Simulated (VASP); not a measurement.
# Ga (Pm-3m) in VASP: density of states with PBE

Aim: the density of states of Ga with PBE.

All numbers are computed with VASP 6.6.1; they aren't measurements. Logs are shortened: lines on timing, memory, paths and dates and some standing lists are left out, and cuts for length are marked.

## Step 1: Starting point

The structure is cubic, space group Pm-3m (No. 221). The conventional cell has a = 2.717 Å, b = 2.717 Å, c = 2.717 Å, α = 90.00°, β = 90.00°, γ = 90.00°. Ga (site symmetry m-3m) is surrounded by 6 Ga at 2.72 Å.

This isn't the form of Ga at room conditions, which is orthorhombic.

## Step 2: Density of states, PBE

POSCAR

```
Ga
1.0
    2.7173092827      0.0000000000      0.0000000000
    0.0000000000      2.7173092827      0.0000000000
    0.0000000000      0.0000000000      2.7173092827
Ga
1
Direct
    0.0000000000      0.0000000000      0.0000000000
```

INCAR.step1

```
PREC = Accurate
ENCUT = 520
EDIFF = 1E-6
ISMEAR = -1
SIGMA = 0.08
LREAL = F
LASPH = T
NELM = 100
ALGO = Normal
ISIF = 2
LWAVE = F
LCHARG = T
GGA = PE
NBANDS = 12
```

KPOINTS.step1

```
Automatic mesh
0
Gamma
  16 16 16
```

INCAR.step2

```
PREC = Accurate
ENCUT = 520
EDIFF = 1E-6
ISMEAR = -5
SIGMA = 0.08
LREAL = F
LASPH = T
NELM = 100
ALGO = Normal
ISIF = 2
LWAVE = F
LCHARG = F
GGA = PE
LORBIT = 11
NBANDS = 12
NEDOS = 2001
ICHARG = 11
```

KPOINTS.step2

```
Automatic mesh
0
Gamma
  24 24 24
```

Potentials or basis: VASP PAW PBE potentials, release 64 (Ga_d).

Launch:

```console
$ cat potpaw_PBE.64/Ga_d/POTCAR > POTCAR
$ cp INCAR.step1 INCAR
$ cp KPOINTS.step1 KPOINTS
$ mpirun -np 1 vasp_std > vasp.out
$ cp INCAR.step2 INCAR
$ cp KPOINTS.step2 KPOINTS
$ mpirun -np 1 vasp_std > vasp.out
```

OUTCAR:

```text
PREC = Accurate
   ENCUT = 520
   EDIFF = 1E-6
   ISMEAR = -5
   LREAL = F
   LASPH = T
   NELM = 100
   ISIF = 2
   GGA = PE
   LORBIT = 11
   ICHARG = 11

 ion  position               nearest neighbor table
   1  0.000  0.000  0.000-

  LATTYP: Found a simple cubic cell.
 ALAT       =     2.7173092827

  Lattice vectors:

 A1 = (   2.7173092827,   0.0000000000,   0.0000000000)
 A2 = (   0.0000000000,   2.7173092827,   0.0000000000)
 A3 = (   0.0000000000,   0.0000000000,   2.7173092827)

Analysis of symmetry for initial positions (statically):
=====================================================================
 Subroutine PRICEL returns:
 Original cell was already a primitive cell.

 Routine SETGRP: Setting up the symmetry group for a
 simple cubic supercell.

 Subroutine GETGRP returns: Found 48 space group operations
 (whereof 48 operations were pure point group operations)
 out of a pool of 48 trial point group operations.

The static configuration has the point symmetry O_h .

Analysis of symmetry for dynamics (positions and initial velocities):
=====================================================================
 Subroutine PRICEL returns:
 Original cell was already a primitive cell.

 Routine SETGRP: Setting up the symmetry group for a
 simple cubic supercell.

 Subroutine GETGRP returns: Found 48 space group operations
 (whereof 48 operations were pure point group operations)
 out of a pool of 48 trial point group operations.

The dynamic configuration has the point symmetry O_h .

 Subroutine INISYM returns: Found 48 space group operations
 (whereof 48 operations are pure point group operations),
 and found     1 'primitive' translations

----------------------------------------------------------------------------------------

                                     Primitive cell

  volume of cell :      20.0640

  direct lattice vectors                    reciprocal lattice vectors
     2.717309283  0.000000000  0.000000000     0.368011108  0.000000000  0.000000000
     0.000000000  2.717309283  0.000000000     0.000000000  0.368011108  0.000000000
     0.000000000  0.000000000  2.717309283     0.000000000  0.000000000  0.368011108

  length of vectors
     2.717309283  2.717309283  2.717309283     0.368011108  0.368011108  0.368011108

  position of ions in fractional coordinates (direct lattice)
     0.000000000  0.000000000  0.000000000

  ion indices of the primitive-cell ions
   primitive index   ion index
                 1           1

[... 86 lines left out ...]
   EMIN   =  10.00;   EMAX   =-10.00  energy-range for DOS
   EFERMI =   0.00;   METHOD = LEGACY
   ISMEAR =    -5;   SIGMA  =   0.08  broadening in eV -4-tet -1-fermi 0-gaus
   EFERMI_NEDOS =   21; number of points for ismear=-14 and -15
   IALGO  =     38    algorithm
   IMIX   =      4    mixing-type and parameters
     AMIX     =   0.40;   BMIX     =  1.00
     AMIX_MAG =   1.60;   BMIX_MAG =  1.00
  volume/ion in A,a.u.               =      20.06       135.40
  Fermi-wavevector in a.u.,A,eV,Ry     =   1.416610  2.677004 27.303941  2.006783
  Thomas-Fermi vector in A             =   2.537926
   LORBIT       =     11    0 simple, 1 ext, 2 COOP (PROOUT), +10 PAW based schemes
   GGA     = PE    functional components
   LHFCALC =     F    Hartree Fock is set to
   AEXX    =    0.0000 exact exchange contribution
   IVDW    =     0    specifies the selected vdW correction
   LEPSILON=     F    determine dielectric tensor
   LRPA    =     F    only Hartree local field effects (RPA)
 non-spin polarized calculation
 Fermi weights with tetrahedron method with Bloechl corrections
  energy-cutoff  :      520.00
  volume of cell :       20.06
 maximum number of plane-waves:       554

 number of electron      13.0000027 magnetization

 Free energy of the ion-electron system (eV)
  ---------------------------------------------------
  ext. energy  EPLUGINS =         0.00000000
  ---------------------------------------------------
  free energy    TOTEN  =        -2.82599292 eV

  energy without entropy =       -2.82599292  energy(sigma->0) =       -2.82599292

 E-fermi :   4.7505     XC(G=0): -10.6330

 val. band max:        4.7498010448   @ k =   0.4167   0.4167   0.1250
 cond. band min:       4.6577303227   @ k =   0.5000   0.5000   0.1667
 fundamental gap:     -0.0920707220
 Fermi energy:         4.7505486335

 k-point     1 :       0.0000    0.0000    0.0000
  band No.  band energies     occupation
      1     -10.3617      2.00000
      2     -10.3617      2.00000
      3      -9.8498      2.00000
      4      -9.8498      2.00000
      5      -9.8498      2.00000
      6      -5.8038      2.00000
      7      13.6985      0.00000
      8      13.6985      0.00000
      9      13.6985      0.00000
     10      16.6293      0.00000
     11      16.6293      0.00000
     12      19.0838      0.00000
[... 331 lines left out ...]
 k-point    24 :       0.4583    0.0417    0.0000
  band No.  band energies     occupation
      1     -10.3184      2.00000
      2     -10.0418      2.00000
      3      -9.9921      2.00000
      4      -9.9874      2.00000
      5      -9.8403      2.00000
      6      -1.7086      2.00000
      7       1.0585      2.00000
      8      16.4296      0.00000
      9      17.0405      0.00000
     10      20.3844      0.00000
     11      20.4658      0.00000
     12      21.9471      0.00000

 [... further k-points ...]

------------------------ aborting loop because EDIFF is reached ----------------------------------------

  FORCE on cell =-STRESS in cart. coord.  units (eV):
  Direction    XX          YY          ZZ          XY          YZ          ZX
  --------------------------------------------------------------------------------------
  -------------------------------------------------------------------------------------
  Total        0.0521040      0.0521040      0.0521040     -0.0000000     -0.0000000      0.0000000
  in kB        4.1606837      4.1606837      4.1606837     -0.0000000     -0.0000000      0.0000000
  external PRESSURE =       4.1606837 kB  Pullay stress =       0.0000000 kB

 VOLUME and BASIS-vectors are now :
 -----------------------------------------------------------------------------
  energy-cutoff  :      520.00
  volume of cell :       20.06
      direct lattice vectors                 reciprocal lattice vectors
     2.717309283  0.000000000  0.000000000     0.368011108  0.000000000  0.000000000
     0.000000000  2.717309283  0.000000000     0.000000000  0.368011108  0.000000000
     0.000000000  0.000000000  2.717309283     0.000000000  0.000000000  0.368011108

 POSITION                                       TOTAL-FORCE (eV/Angst)
 -----------------------------------------------------------------------------------
      0.00000      0.00000      0.00000         0.000000      0.000000      0.000000
 -----------------------------------------------------------------------------------
    total drift:                                0.000000     -0.000000     -0.000000

  FREE ENERGIE OF THE ION-ELECTRON SYSTEM (eV)
  ---------------------------------------------------
  free  energy   TOTEN  =        -2.8259929231 eV

  energy  without entropy=       -2.8259929231  energy(sigma->0) =       -2.82599292

 total charge

# of ion       s       p       d       tot
------------------------------------------
    1        1.008   0.607   9.947  11.563
```

OUTCAR.step1:

```text
PREC = Accurate
   ENCUT = 520
   EDIFF = 1E-6
   ISMEAR = -1
   LREAL = F
[... 576 lines left out ...]

 POSITION                                       TOTAL-FORCE (eV/Angst)
 -----------------------------------------------------------------------------------
      0.00000      0.00000      0.00000         0.000000      0.000000      0.000000
 -----------------------------------------------------------------------------------
    total drift:                                0.000000      0.000000      0.000000

  FREE ENERGIE OF THE ION-ELECTRON SYSTEM (eV)
  ---------------------------------------------------
  free  energy   TOTEN  =        -2.8289636809 eV

  energy  without entropy=       -2.8192680812  energy(sigma->0) =       -2.82411588
```

It took 39 s on 1 thread of Intel Xeon Platinum 8488C (Sapphire Rapids), shared host; peak memory 0.21 GiB.

What came out:

```yaml
Valence_electrons_inside_the_program's_atomic_spheres: Ga 11.56
```

Levels at points of the mesh, in eV from the Fermi level:
```csv
k point,band 3,band 4,band 5,band 6,band 7,band 8,band 9,band 10
"(0.00, 0.00, 0.00)",-14.60,-14.60,-14.60,-10.55,8.95,8.95,8.95,11.88
"(0.50, 0.00, 0.00)",-14.74,-14.74,-14.59,-6.20,-4.09,12.37,12.37,15.58
"(0.50, 0.50, 0.00)",-14.72,-14.72,-14.46,-1.66,-0.66,-0.66,4.22,15.87
"(0.50, 0.50, 0.50)",-14.94,-14.46,-14.46,2.63,2.63,2.63,3.75,8.19
```

States per cell in windows of 1 eV (zero at the Fermi level; states under -8 eV left out):
```csv
from (eV),total,Ga1_p,Ga1_s,Ga1_d
-8.0,0.25,0.02,0.12,0.00
-7.0,0.32,0.03,0.15,0.01
-6.0,0.32,0.03,0.16,0.01
-5.0,0.25,0.03,0.12,0.01
-4.0,0.29,0.06,0.10,0.01
-3.0,0.34,0.10,0.08,0.01
-2.0,0.38,0.13,0.06,0.01
-1.0,0.48,0.19,0.04,0.01
0.0,0.44,0.18,0.04,0.02
1.0,0.44,0.19,0.05,0.02
2.0,0.45,0.19,0.05,0.03
3.0,0.41,0.17,0.04,0.03
4.0,0.37,0.14,0.04,0.04
5.0,0.45,0.14,0.06,0.05
6.0,0.54,0.16,0.06,0.07
7.0,0.58,0.18,0.05,0.07
```

Caveat: tetrahedron occupations give inexact forces and stress in metals.
